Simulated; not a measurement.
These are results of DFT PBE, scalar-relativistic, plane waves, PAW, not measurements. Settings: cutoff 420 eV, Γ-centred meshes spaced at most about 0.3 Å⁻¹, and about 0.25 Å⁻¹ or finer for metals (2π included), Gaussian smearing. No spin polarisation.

All energies are static (0 K, no zero-point motion).

Two forms of Si2WC3 were relaxed alike.

1. Space group Cmc2_1 (No. 36), orthorhombic, a = 9.830 Å, b = 5.661 Å, c = 4.826 Å. Si has 4 C at 1.86–1.91 Å and 1 W at 2.88 Å; W is surrounded by 3 C at 2.08 Å, 1 C at 2.24 Å, 1 C at 2.64 Å, 2 Si at 2.88 Å and 2 W at 2.96 Å; C on a site of symmetry 1 has 3 Si at 1.86–1.88 Å and 1 W at 2.08 Å; C on a site of symmetry m has 2 Si at 1.91 Å, 1 W at 2.08 Å and 1 W at 2.24 Å.

2. Space group P3m1 (No. 156), trigonal, a = 3.014 Å, c = 8.089 Å. Si on its first site is surrounded by 4 C at 1.84–1.94 Å and 1 W at 2.47 Å; Si on its second site is surrounded by 4 C at 1.83–1.88 Å; W has 3 C at 2.14 Å, 3 C at 2.38 Å and 1 Si at 2.47 Å; C on its first site is surrounded by 3 Si at 1.94 Å and 3 W at 2.38 Å; C on its second site is surrounded by 4 Si at 1.84–1.88 Å; 1 more site not described.

Question: Which form is favoured at zero pressure, and by what margin per atom?

Answer: Cell 2 is lower, by 167 meV/atom. Cell 1 has Si and W ordered on wurtzite sites, space group Cmc2_1 (No. 36), 11.2 Å³/atom and no gap on its mesh; cell 2 has space group P3m1 (No. 156), 10.6 Å³/atom and a gap of 0.76 eV. Counting C atoms around Si and W (those within 1.25 times the shortest such distance or 1.15 times the sum of covalent radii; a plus sign parts nearer from farther groups), cell 1 has Si 4, W 4+1 and cell 2 has Si 4, W 3+3. The denser one is the lower, and pressure would at first widen the difference. Even the lower one lies +0.14 eV/atom against the reference forms of the elements (uncorrected), so neither is stable at this level. Both come from invented guesses.

These runs have no spin–orbit coupling, which can matter for W. Kohn–Sham gaps at this level usually fall short of measured ones. Cells relaxed within their symmetry can be saddle points.
